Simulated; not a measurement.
The cell is an ordered 8-atom cell of ScB3N4 on the wurtzite lattice (P3m1); cell and atoms were relaxed with r2SCAN. Space group P3m1 (No. 156), trigonal; conventional cell a = 2.728 Å, c = 9.466 Å, 7.62 Å³ an atom. B has 4 N at 1.58–1.65 Å; B has 4 N at 1.52–1.66 Å; B has 4 N at 1.57–1.66 Å; Sc has 4 N at 1.92–2.15 Å; N has 4 B at 1.58–1.66 Å; N has 1 B at 1.52 Å and 3 Sc at 1.92 Å; N has 4 B at 1.57–1.66 Å; N has 3 B at 1.65 Å and 1 Sc at 2.15 Å.

```
B Sc N
1.0
     2.72784    0.00000    0.00000
    -1.36392    2.36237    0.00000
     0.00000    0.00000    9.46582
B Sc N
3 1 4
Cartesian
  0.0000 1.5749 0.3093
  0.0000 1.5749 4.4967
  1.3639 0.7875 2.4064
  1.3639 0.7875 7.1243
  0.0000 1.5749 1.8914
  0.0000 1.5749 6.0190
  1.3639 0.7875 3.9786
  1.3639 0.7875 9.2710
```

4 runs of a PAW code on this cell differ in the functional (and in the settings that go with it). Levels are in eV from each run's valence top; v1 is the last filled band, c1 the first empty one.

Run A, mean stress 0.0 GPa (compression positive):
```
point     v2     v1    c1    c2
    Γ  -0.05  -0.05  2.86  4.62
    M  -1.39  -0.97  1.83  3.32
    K  -2.09  -0.25  2.00  2.62
```

Run B, mean stress -2.6 GPa (compression positive):
```
point     v2     v1    c1    c2
    Γ  -0.06  -0.06  4.40  6.52
    M  -1.61  -1.03  3.41  4.74
    K  -2.33  -0.34  3.45  4.23
```

Run C, mean stress +3.5 GPa (compression positive):
```
point     v2     v1    c1    c2
    Γ  -0.05  -0.05  2.57  4.32
    M  -1.28  -0.89  1.59  3.03
    K  -1.96  -0.19  1.76  2.34
```

Run D, mean stress -2.6 GPa (compression positive):
```
point     v2     v1    c1    c2
    Γ  -0.06  -0.06  3.67  5.76
    M  -1.59  -1.02  2.67  4.01
    K  -2.31  -0.34  2.73  3.49
```

**Question.** Match the runs to PBE, r2SCAN, HSE06, PBE0.

**Answer.** A is r2SCAN, B is PBE0, C is PBE, D is HSE06. In order of the gap: PBE 1.59, r2SCAN 1.83, HSE06 2.67, PBE0 3.41 eV. The stress vanishes for r2SCAN, which relaxed the cell.

Note: simulated data, non-magnetic, for a generated structure that need not be the stable one.

The program warns that its thresholds are loose for a hybrid's stress.

The meshes of the hybrids are coarse, so their gaps aren't converged to the digits shown.

Wall-clock times with 8 atoms in the input: PBE band structure, 4.5 s; r2SCAN single point, 8.5 s; r2SCAN relaxation, 31 s; HSE06 single point, 35 s; PBE0 single point, 35 s; PBE relaxation, 39 s. They ran on 4 threads of Arm Neoverse V2. Launch command: `dft run input.yaml --threads 4 --pin off --max-ram 6451MiB --backend cpu --events-out ev --progress --plain --runs-dir out`. Each time covers all that its run computed. The hosts were shared, so the times are rough. The program was a development build.
